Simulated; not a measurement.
**GaP (F-43m): modes against uniaxial strain along [110]**

Wanted: the shifts of the zone-centre modes of GaP (F-43m) with strain.

Method: DFT LDA, scalar-relativistic, plane waves, PAW; PAW set soft_1.

### Step 1. Starting point

The structure is cubic, space group F-43m (No. 216). Conventional cell: a = 5.451 Å, b = 5.451 Å, c = 5.451 Å, α = 90.00°, β = 90.00°, γ = 90.00°. Nearest to P lie 4 Ga at 2.36 Å. Nearest to Ga lie 4 P at 2.36 Å. Farther neighbours are not listed.

### Step 2. Bringing the structure to rest

Harmonic phonons are second derivatives at a point where the forces vanish, and they are wanted at zero stress, so atoms and cell are relaxed first.

input.yaml

```yaml
crystal:
  lattice:
    - [0.0, 2.72525, 2.72525]
    - [2.72525, 0.0, 2.72525]
    - [2.72525, 2.72525, 0.0]
  atoms:
    - { symbol: P, position: [0.75, 0.75, 0.75] }
    - { symbol: Ga, position: [0.0, 0.0, 0.0] }
kpoints:
  mp_grid: { grid: [8, 8, 8] }
hamiltonian:
  xc: lda
  pseudopotentials: { kind: paw, paw: { folder: soft_1 }, xc_functional: pbe }
scf:
  occupations: { method: gaussian, width: 0.02 }
output:
  forces: true
  stress: true
  eigenvalues: true
  write_density: true
  write_potential: true
  elf: true
  volumetric_format: npy
relax:
  adjacent_minimum: "off"
  f_tol: 0.005
  max_steps: 80
  cell: { stress_tol: 0.05 }
```

The run is started by

```bash
$ dft run input.yaml --threads 4 --pin off --max-ram 10240MiB --backend cpu --events-out ev --progress --plain --runs-dir out
```

Numbers of over 12 decimals in the logs are rounded to 6 here.

What it wrote:

```text
Engine: dft, aarch64-unknown-linux-gnu
Pseudopotentials: kind: paw
Pseudopotential: P, paw, valence charge 5, recommended cutoff 420 eV (normal), soft_1/P.paw
Pseudopotential: Ga, paw, valence charge 13, recommended cutoff 420 eV (normal), soft_1/Ga.paw
Functional definition: SPW92
  exchange = slater_x
  correlation = pw_c
Crystal: 2 atoms, lattice volume = 40.481 Å³
Basis set: ecut = 420 eV, 749 PW (Γ)
Bands: 13, of which v1, the nominal top of the filled ones, is band 9 counted from 1 (8 counted from 0)
Symmetry: 24 space group operations
Space group: F-43m (ITA 216), of the structure as read, at distance tolerance 3.4e-5 Å
k-points: 29 of 512 (time reversal used)
Non-local potential: P, projectors of the file, l = 0: 2, l = 1: 2, l = 2: 1
Non-local potential: Ga, projectors of the file, l = 0: 2, l = 1: 2, l = 2: 3, l = 3: 1
PAW form: soft (Blöchl's): semilocal exchange-correlation on the pseudo side does not see the compensation charge
PAW frozen core: P, regenerated for the run's functional, and the local potential with it (the file was generated under x = pbe(κ = 0.804, μ = 0.219515), c = pbe(β = 0.066725))
PAW frozen core: Ga, regenerated for the run's functional, and the local potential with it (the file was generated under x = pbe(κ = 0.804, μ = 0.219515), c = pbe(β = 0.066725))
PAW one-centre angular grid: P, 110 points (default); XC on 64 Gauss nodes
PAW one-centre angular grid: Ga, 590 points (default); XC on 64 Gauss nodes
Initial density: superposition of atomic densities (chi_scale 0.1, normalization cell, long waves kept (reshape's long-wave potential 0.00 eV rms))
Initial wavefunctions: pseudopotential atomic-orbital guess
Functional: x = slater, c = lda
SCF iter   1: F=—  HF=-4433.942967 eV  |F-HF|=—  |Δ(HF+E_count)|=         —  Δρ=4.35e-2  dr2=6.37e-1  ethr=3.10e-3  ⟨swp⟩=6.3  Hψ=2616  notcnv=0
preconditioner: auto → none  [insulator: Δε(μ)=1.791 eV  Ē_g=15.372 eV  σ=0.020 eV  W_gap=1.00  n_scr=14 (ndim 8)  ℏωp=24.8 eV  f_vac=0.000  D(μ)=0.00/eV (n_scr^D=0)  ε∞_Penn≈3.6]
SCF iter   2: F=—  HF=-4433.776778 eV  |F-HF|=—  |Δ(HF+E_count)|=   1.66e-1  Δρ=1.99e-2  dr2=9.03e-2  ethr=3.10e-3  ⟨swp⟩=2.1  Hψ=747  notcnv=0
SCF iter   3: F=—  HF=-4433.763041 eV  |F-HF|=—  |Δ(HF+E_count)|=   1.37e-2  Δρ=5.15e-3  dr2=1.12e-2  ethr=5.02e-4  ⟨swp⟩=3.1  Hψ=754  notcnv=0
SCF iter   4: F=—  HF=-4433.758810 eV  |F-HF|=—  |Δ(HF+E_count)|=   4.23e-3  Δρ=2.18e-3  dr2=6.88e-4  ethr=6.22e-5  ⟨swp⟩=3.0  Hψ=846  notcnv=0
SCF iter   5: F=—  HF=-4433.758506 eV  |F-HF|=—  |Δ(HF+E_count)|=   3.04e-4  Δρ=5.05e-4  dr2=4.02e-5  ethr=3.82e-6  ⟨swp⟩=2.0  Hψ=720  notcnv=0
SCF iter   6: F=—  HF=-4433.758506 eV  |F-HF|=—  |Δ(HF+E_count)|=   1.44e-7  Δρ=2.83e-5  dr2=1.86e-7  ethr=2.23e-7  ⟨swp⟩=2.4  Hψ=481  notcnv=0
SCF iter   7: F=-4433.758506 eV  HF=-4433.758506 eV  |F-HF|=1.69e-9  |Δ(HF+E_count)|=   8.58e-8  Δρ=5.83e-6  dr2=6.75e-9  ethr=5.56e-10  ⟨swp⟩=10.4  Hψ=2962  notcnv=0
SCF 1 converged in 7 iterations: F = -4433.758506 eV  dr2 = 6.75e-9
  greatest PAW one-centre occupation: 0.994 electrons in one spin orbital (limit 2), on the Ga atom at site 1 (counted from 0), in its partial waves of l = 2
relax step   1: F+E_penalty+E_count = -4433.75850600 eV  Δ(F+E_penalty+E_count) = +0.000e0 eV  max|allowed force component| = 1.284e-16 eV/Å  Δτ_max = 0.0000 Å  P = -2.743 GPa  Ω = 40.481 Å³  (7 SCF iters, dr2 threshold 1.00e-7 eV, accepted)
Crystal: 2 atoms, lattice volume = 39.562 Å³
Initial density: handed on by an earlier stage of this run
Initial wavefunctions: those handed on with the density
iter 1 solved again at ethr=4.46e-6 eV; its pass at ethr=3.10e-3 eV (dr2=8.02e-4 eV) is discarded
SCF iter   1: F=—  HF=-4433.769372 eV  |F-HF|=—  |Δ(HF+E_count)|=         —  Δρ=1.26e-3  dr2=8.98e-4  ethr=4.46e-6  ⟨swp⟩=2.0  Hψ=2861  notcnv=0
preconditioner: auto → none  [insulator: Δε(μ)=1.470 eV  Ē_g=15.589 eV  σ=0.020 eV  W_gap=1.00  n_scr=14 (ndim 8)  ℏωp=25.0 eV  f_vac=0.002  D(μ)=0.00/eV (n_scr^D=0)  ε∞_Penn≈3.6]
SCF iter   2: F=—  HF=-4433.769085 eV  |F-HF|=—  |Δ(HF+E_count)|=   2.87e-4  Δρ=4.55e-4  dr2=8.34e-5  ethr=4.46e-6  ⟨swp⟩=2.0  Hψ=480  notcnv=0
SCF iter   3: F=—  HF=-4433.769068 eV  |F-HF|=—  |Δ(HF+E_count)|=   1.64e-5  Δρ=1.31e-4  dr2=6.36e-6  ethr=4.63e-7  ⟨swp⟩=2.5  Hψ=499  notcnv=0
SCF iter   4: F=—  HF=-4433.769067 eV  |F-HF|=—  |Δ(HF+E_count)|=   9.72e-7  Δρ=4.69e-5  dr2=4.50e-7  ethr=3.53e-8  ⟨swp⟩=2.0  Hψ=638  notcnv=0
SCF iter   5: F=-4433.769067 eV  HF=-4433.769067 eV  |F-HF|=1.07e-8  |Δ(HF+E_count)|=   1.73e-7  Δρ=1.41e-5  dr2=4.71e-8  ethr=1.11e-9  ⟨swp⟩=10.8  Hψ=3056  notcnv=0
SCF 2 converged in 5 iterations: F = -4433.769067 eV  dr2 = 4.71e-8
relax step   2: F+E_penalty+E_count = -4433.76906728 eV  Δ(F+E_penalty+E_count) = -1.056e-2 eV  max|allowed force component| = 4.452e-17 eV/Å  Δτ_max = 0.0000 Å  P = -0.860 GPa  Ω = 39.562 Å³  energy of the carried Pulay correction = +1.152e-4 eV  (5 SCF iters, dr2 threshold 2.00e-7 eV, accepted)
Crystal: 2 atoms, lattice volume = 39.156 Å³
iter 1 solved again at ethr=9.43e-7 eV; its pass at ethr=3.10e-3 eV (dr2=1.70e-4 eV) is discarded
SCF iter   1: F=—  HF=-4433.770216 eV  |F-HF|=—  |Δ(HF+E_count)|=         —  Δρ=5.77e-4  dr2=1.87e-4  ethr=9.43e-7  ⟨swp⟩=2.7  Hψ=2766  notcnv=0
preconditioner: auto → none  [insulator: Δε(μ)=1.438 eV  Ē_g=15.633 eV  σ=0.020 eV  W_gap=1.00  n_scr=14 (ndim 8)  ℏωp=25.2 eV  f_vac=0.002  D(μ)=0.00/eV (n_scr^D=0)  ε∞_Penn≈3.6]
SCF iter   2: F=—  HF=-4433.770157 eV  |F-HF|=—  |Δ(HF+E_count)|=   5.89e-5  Δρ=2.10e-4  dr2=1.74e-5  ethr=9.43e-7  ⟨swp⟩=2.0  Hψ=479  notcnv=0
SCF iter   3: F=—  HF=-4433.770154 eV  |F-HF|=—  |Δ(HF+E_count)|=   3.48e-6  Δρ=6.36e-5  dr2=1.51e-6  ethr=9.69e-8  ⟨swp⟩=2.2  Hψ=495  notcnv=0
SCF iter   4: F=-4433.770154 eV  HF=-4433.770154 eV  |F-HF|=1.87e-7  |Δ(HF+E_count)|=   2.53e-7  Δρ=2.49e-5  dr2=1.21e-7  ethr=1.11e-9  ⟨swp⟩=12.2  Hψ=3228  notcnv=0
SCF 3 converged in 4 iterations: F = -4433.770154 eV  dr2 = 1.21e-7
  Residual-converged pass: ⟨swp⟩=1.1  Hψ=495  notcnv=0  max |occ|·‖R‖ = 7.0e-9 eV (tolerance 1.0e-8 eV)  dr2=1.21e-7  dr2_onsite=1.26e-7  max |Δocc| = 0.0e0
relax step   3: F+E_penalty+E_count = -4433.77015352 eV  Δ(F+E_penalty+E_count) = -1.086e-3 eV  max|allowed force component| = 2.255e-17 eV/Å  Δτ_max = 0.0000 Å  P = +0.052 GPa  Ω = 39.156 Å³  energy of the carried Pulay correction = +1.669e-4 eV  (4 SCF iters, dr2 threshold 2.00e-7 eV, accepted)
[...]
relax step   4: F+E_penalty+E_count = -4433.77015442 eV  Δ(F+E_penalty+E_count) = -8.992e-7 eV  max|allowed force component| = 4.857e-17 eV/Å  Δτ_max = 0.0000 Å  P = +0.000 GPa  Ω = 39.178 Å³  energy of the carried Pulay correction = +1.640e-4 eV  (4 SCF iters, dr2 threshold 6.84e-9 eV, accepted)
Initial wavefunctions: pseudopotential atomic-orbital guess (no wavefunctions were taken with the density)
iter 1 solved again at ethr=1.52e-6 eV; its pass at ethr=3.10e-3 eV (dr2=2.74e-4 eV) is discarded
SCF iter   1: F=—  HF=-4433.769988 eV  |F-HF|=—  |Δ(HF+E_count)|=         —  Δρ=3.15e-5  dr2=1.18e-7  ethr=1.52e-6  ⟨swp⟩=2.7  Hψ=3592  notcnv=0
eigensolver tolerance schedule: the retry pair's looser diagonalisation over-reported the residual by 2323.61 of it (diagonalisation noise at an unbounded share of the residual, at the tolerance the schedule requests for it); recorded, not acted on — ethr = c·dr2/N_el stays at c = 1.0e-1
SCF iter   2: F=—  HF=-4433.769989 eV  |F-HF|=—  |Δ(HF+E_count)|=   5.36e-7  Δρ=2.52e-5  dr2=1.04e-7  ethr=6.55e-10  ⟨swp⟩=3.6  Hψ=814  notcnv=0
SCF iter   3: F=—  HF=-4433.769989 eV  |F-HF|=—  |Δ(HF+E_count)|=   1.38e-8  Δρ=6.19e-6  dr2=1.95e-8  ethr=5.78e-10  ⟨swp⟩=2.0  Hψ=636  notcnv=0
SCF iter   4: F=—  HF=-4433.769989 eV  |F-HF|=—  |Δ(HF+E_count)|=   1.97e-8  Δρ=8.57e-7  dr2=1.01e-10  ethr=1.08e-10  ⟨swp⟩=2.0  Hψ=636  notcnv=0
SCF iter   5: F=-4433.769989 eV  HF=-4433.769989 eV  |F-HF|=9.09e-13  |Δ(HF+E_count)|=  8.19e-12  Δρ=1.78e-7  dr2=5.12e-12  ethr=1.00e-12  ⟨swp⟩=7.7  Hψ=2069  notcnv=0
SCF 5 converged in 5 iterations: F = -4433.769989 eV  dr2 = 5.12e-12
relax step   5: F+E_penalty+E_count = -4433.76998868 eV  Δ(F+E_penalty+E_count) = +1.657e-4 eV  max|allowed force component| = 4.163e-17 eV/Å  Δτ_max = 0.0000 Å  P = -0.001 GPa  Ω = 39.178 Å³  stress off target by 1.13e-3 GPa  SCF on the basis re-selected at this cell (its energy is not comparable with the rows above)  (5 SCF iters)
basis re-selected at this cell: Δ(F+E_penalty+E_count) = +1.657e-4 eV, ΔP = -0.002 GPa vs the last step (what re-selecting the basis moved, of the pressure what is left beyond the Pulay correction that the steps carried, after the strain that the cell walked since its last selection, with what the two solves' SCF thresholds leave and, on support functions, any second-order correction that the steps lacked; it is no m [...]
SCF converged after 5 iterations
Free energy (F): -4433.769989 eV
Harris-Foulkes:  -4433.769989 eV  (|F-HF|=9.09e-13)
Internal energy: -4433.769989 eV  (E = F + TS)
E sigma→0 (E₀):  -4433.769989 eV
Fermi energy:    7.961660 eV
--- Per-component energies (eV) ---
  E_band       = -58.601960
  E_kinetic    = 182.113094
  E_local      = -1658.795357  (includes V_loc(G=0)·N_el)
  E_nonlocal   = -57.270870
  E_hartree    = 1006.425471
  E_xc         = -135.942082
  E_vxc        = -118.581420  (∫ρ·V_xc dr)
  E_paw        = -2445.114668  (= ΣΔE_a)
  E_vpaw       = -418.918163  (= ΣTr[D̂ρ^β])
  E_aug_tail   = -0.000182  (compensation charges beyond the density's cutoff)
  E_ewald      = -1327.031228
  E_core_change = 1.845833  (= ΣΔE_core)
  E_smearing   = -0.000000  (= −TS)
  E_closure    = 0.000000  (closes the sum)
  Σ components = -4433.769989   (vs F -4433.769989, Δ=0.00e0)
--- Forces (eV/Å), atoms counted from 1 ---
  atom   1  P      0.00000000    -0.00000000    -0.00000000
  atom   2  Ga    -0.00000000    -0.00000000    -0.00000000
  max |Σ_I F_I| component: 1.17e-16 eV/Å
--- Stress (GPa, compression-positive) ---
       -0.001126      -0.000000       0.000000
        0.000000      -0.001126       0.000000
        0.000000       0.000000      -0.001126
  P = ⅓ Tr σ = -0.0011 GPa (-0.011 kbar)
--- Band table (eV; the first three rows and the last of 29) ---
  k-point 0: bands = [... 5 lower, -5.5218, 7.2465, 7.2465, 7.2465, 9.1264, 11.0243, 11.0243, 11.0243]
  k-point 1: bands = [... 5 lower, -5.3106, 5.5643, 7.0000, 7.0000, 9.7031, 11.3918, 11.3918, 11.6614]
  k-point 2: bands = [... 5 lower, -4.7103, 3.2370, 6.5427, 6.5427, 9.3482, 11.9111, 11.9111, 13.5939]
  k-point 28: bands = [... 5 lower, -2.2607, 0.4620, 3.4688, 3.6118, 11.8454, 12.1517, 13.2438, 13.3036]
--- Relaxed structure (4 steps of the walk, 4 accepted, 1 SCFs on fresh bases) ---
  F+E_penalty+E_count = -4433.76998868 eV   max|allowed force component| = 4.163e-17 eV/Å   (the final SCF, on the basis selected at the relaxed cell)
  cell:  # Å, volume = 39.1785 Å³
    - [0, 2.695706, 2.695706]
    - [2.695706, 0, 2.695706]
    - [2.695706, 2.695706, 0]
  atoms:
    - { symbol: P, position: [0.75, 0.75, 0.75] }
    - { symbol: Ga, position: [0, 0, 0] }
```

The job ended after 3.4 s (4 threads of Arm Neoverse V1, shared host; peak memory 0.32 GiB).

Step by step:

```
step  energy less that of the first step (eV)  largest force component (eV/Å)  pressure (GPa)  volume (Å³)
   1                                   0.0000                          0.0000           -2.74        40.48
   2                                  -0.0106                          0.0000           -0.86        39.56
   3                                  -0.0116                          0.0000            0.05        39.16
   4                                  -0.0116                          0.0000            0.00        39.18
  5*                                  -0.0115                          0.0000            0.00        39.18
```

Relaxation steps marked * repeat the geometry before them on a plane-wave basis chosen anew for their cell, so energy and pressure can jump there.

The run keeps the 24 symmetry operations that it works with, so distortions that break them were not tested.

```
conventional cell, symmetrised  before  after  change
                         a (Å)   5.451  5.391  -1.1 %
                         b (Å)   5.451  5.391  -1.1 %
                         c (Å)   5.451  5.391  -1.1 %
              volume (Å³/atom)   20.24  19.59  -3.2 %
```

The relaxed structure:

```xyz
2
Lattice="0.0000 2.6957 2.6957 2.6957 0.0000 2.6957 2.6957 2.6957 0.0000" Properties=species:S:1:pos:R:3 pbc="T T T"
P     4.0436    4.0436    4.0436
Ga    0.0000    0.0000    0.0000
```

This step gave:

* pressure: -0.001126 GPa
* gap on the k-mesh: 1.430 eV
* volume per atom: 19.59 Å³

Valence density in the ac plane of a cell with a along [110], b along [-110] and c along [001] of the cube at fractional y = 0.000, with atoms of P and Ga within 0.2 Å of it. It is the smooth field of the valence electrons, not physical close to the nuclei.

Values in e/Å³, 8 rows by 16 columns, each cell a mean:
```
10  1  0  0  0  0  1  6 10  1  0  0  0  0  1  6
 0  0  0  0  0  0  0  0  0  0  0  0  0  0  0  0
 0  0  0  0  0  0  0  0  0  0  0  0  0  0  0  0
 0  0  0  0  0  0  0  0  0  0  0  0  0  0  0  0
 0  0  0  0  0  0  0  0  0  0  0  0  0  0  0  0
 0  0  1  0  0  1  0  0  0  0  1  0  0  1  0  0
 1  0  1  1  1  1  1  0  1  0  1  1  1  1  1  0
19  2  0  0  0  0  1 11 19  2  0  0  0  0  1 11
```
Columns run along a (7.6 Å), rows up along c (5.4 Å), edges of the conventional cell, whose origin can differ from the input's. Atoms in or near the plane, at fractional coordinates: P at (0.75, 0.25), P at (0.25, 0.25), Ga at (0.50, 0.00), Ga at (0.00, 0.00).

ELF in the ac plane of a cell with a along [110], b along [-110] and c along [001] of the cube at fractional y = 0.000, with atoms of P and Ga within 0.2 Å of it. It is the smooth field of the valence electrons, not physical close to the nuclei.

Ten even steps from '_' (0.01) to '@' (0.88), each cell a mean:
```
__..::----------::..____::::--------::::__
..::::::..__..::::::..::::::..____..::::::
::::::..______..::::::::::..________..::::
::....__________....::::..____________..::
__________________________________________
________......________________....________
______::====--::__________..--====--..____
____::++##%%##++::______..==**%%%%**==..__
__::++##########++::__..--**########**--__
..==####--..--####==..::++##++....++##++::
--++%%%%::__::%%%%++----##@@**____**@@##--
::==%%@@##==##@@##==::--++@@@@++++@@@@++--
..::++%%@@%%@@%%==::....--##@@%%%%@@##--..
..__--++######++--__..__::==**####**==..__
```
Columns run along a (7.6 Å), rows up along c (5.4 Å), edges of the conventional cell, whose origin can differ from the input's. Atoms in or near the plane, at fractional coordinates: P at (0.75, 0.25), P at (0.25, 0.25), Ga at (0.50, 0.00), Ga at (0.00, 0.00).

Electrostatic potential energy in the ac plane of a cell with a along [110], b along [-110] and c along [001] of the cube at fractional y = 0.000, with atoms of P and Ga within 0.2 Å of it. With pseudopotentials it is smooth inside the atoms' cores, unlike the true potential.

Ten even steps from '_' (-42 eV) to '@' (28 eV), each cell a mean:
```
@@%%++**######**++%%@@@@****########****@@
**++**##########**++****++**########**++**
****##############********############****
##########################################
##########################################
##########################################
##########################################
########******##############********######
######++--::--++##########**==::::==**####
####**--______--**########++..____..++####
******--______--**********++..____..++****
++++**==..__..==**++++++**++--____--++**++
%%**++**++==++**++**%%%%++**++====++**++%%
@@%%++**********++@@@@@@##++********++##@@
```
Columns run along a (7.6 Å; values clipped at the 3rd and 97th percentile), rows up along c (5.4 Å), edges of the conventional cell, whose origin can differ from the input's. Atoms in or near the plane, at fractional coordinates: P at (0.75, 0.25), P at (0.25, 0.25), Ga at (0.50, 0.00), Ga at (0.00, 0.00).

In this step the volume went from 20.24 to 19.59 Å³/atom.

### Step 3. Tight relaxation

A first tight relaxation and response on 8×8×8 k points, not shown, drew a warning on the mesh, so the tight relaxation is repeated on 12×12×12 points.

input.yaml

```yaml
crystal:
  lattice:
    - [0.0, 2.6957056917, 2.6957056917]
    - [2.6957056917, 0.0, 2.6957056917]
    - [2.6957056917, 2.6957056917, 0.0]
  atoms:
    - { symbol: P, position: [0.75, 0.75, 0.75] }
    - { symbol: Ga, position: [0.0, 0.0, 0.0] }
kpoints:
  mp_grid: { grid: [12, 12, 12] }
hamiltonian:
  xc: lda
  pseudopotentials: { kind: paw, paw: { folder: soft_1 }, xc_functional: pbe }
scf:
  occupations: { method: fixed }
output:
  forces: true
  stress: true
  eigenvalues: true
relax:
  adjacent_minimum: "off"
  f_tol: 0.001
  max_steps: 60
  cell: { stress_tol: 0.01 }
```

What it wrote:

```text
[...]
Crystal: 2 atoms, lattice volume = 39.178 Å³
Basis set: ecut = 420 eV, 749 PW (Γ)
Bands: 13, of which v1, the nominal top of the filled ones, is band 9 counted from 1 (8 counted from 0)
Symmetry: 24 space group operations
[...]
k-points: 72 of 1728 (time reversal used)
[...]
k-point 71: bands = [... 5 lower, -2.2624, 0.4614, 3.4679, 3.6110, 11.8446, 12.1506, 13.2433, 13.3031]
--- Relaxed structure (1 steps of the walk, 1 accepted, 1 SCFs on fresh bases) ---
[...]
cell:  # Å, volume = 39.1785 Å³
    - [0.0, 2.6957056917, 2.6957056917]
    - [2.6957056917, 0.0, 2.6957056917]
    - [2.6957056917, 2.6957056917, 0.0]
  atoms:
    - { symbol: P, position: [0.750000, 0.750000, 0.750000] }
    - { symbol: Ga, position: [0.0, 0.0, 0.0] }
[key lines of the parts left out:]
SCF converged after 6 iterations
Free energy (F): -4433.772763 eV
Fermi energy:    7.244813 eV
P = ⅓ Tr σ = 0.0023 GPa (0.023 kbar)
```

Run time: 3 s. Hardware: 4 threads; peak memory 0.35 GiB.

Little changed from the start: no atom moved by 0.005 Å and no cell edge by 0.1 %.

Numbers from this step:

| Quantity | Value |
| --- | --- |
| pressure | 0.002337 GPa |
| gap on the k-mesh | 1.387 eV |

The forces vanish by symmetry and the pressure is 0.002 GPa, within the tolerances set. The cell now holds 19.59 Å³/atom.

(Part 1 of 3 ends here.)

[Logs are printed without paths, hosts, clocks, repeated set-up lines and the standing remarks that a program may print on its own settings, such as how far it seeks lower states.]

[Hosts, paths, dates, database ids (printed as entryN), source tags and the programs' standing remarks are cut or masked in the printed files.]
